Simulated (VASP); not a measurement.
## VASP inputs for CaS (strained CsCl)

INCAR

```
NELM = 120
ISMEAR = -1
NSW = 0
NBANDS = 15
LCHARG = .FALSE.
IBRION = -1
SIGMA = 0.02
LWAVE = .FALSE.
LASPH = .TRUE.
LREAL = .FALSE.
EDIFF = 1E-7
GGA = PE
ENCUT = 520
PREC = Accurate
ISIF = 2
```

KPOINTS

```
KPOINTS created by Atomic Simulation Environment
0
Gamma
8 8 8
0 0 0
```

KPOINTS_OPT

```
special points
5
Reciprocal
0.0000000000 0.0000000000 0.0000000000 1
0.0000000000 0.5000000000 0.0000000000 1
0.5000000000 0.5000000000 0.0000000000 1
0.5000000000 0.5000000000 0.5000000000 1
0.5000000000 0.0000000000 0.5000000000 1
```

POSCAR

```
Ca S
 1.0000000000000000
     3.6778282359999999    0.0000000000000000    0.0000000000000000
     0.0000000000000000    3.4768654150999998    0.0000000000000000
     0.0000000000000000    0.0000000000000000    3.4768654150999998
 Ca  S
   1   1
Cartesian
  0.0000000000000000  0.0000000000000000  0.0000000000000000
  1.8389141179999999  1.7384327075499999  1.7384327075499999
```

VASP ran with the recommended PBE PAW datasets (16 valence electrons in the cell).

Task: Predict the results.

Result: gap between bands v and c 1.10 eV; least direct gap 1.10 eV; pressure -2.4 GPa.

Band v is the last that the valence electrons fill when counted band by band, and c is the next. Levels in eV from the top of v:

| point | v−1 | v | c | c+1 |
| --- | --- | --- | --- | --- |
| Γ | -0.65 | -0.65 | 1.23 | 1.42 |
| X | -1.46 | -0.78 | 2.40 | 5.09 |
| M | -3.24 | 0.00 | 1.10 | 3.44 |
| R | -3.52 | -3.48 | 4.54 | 4.57 |

Timing: the PBE single point behind this (2 atoms in its input) needed 40 s of wall time on one MPI rank of Intel Xeon Platinum 8488C. Launch command: `mpirun -np 1 vasp_std`. The host was shared with other jobs.
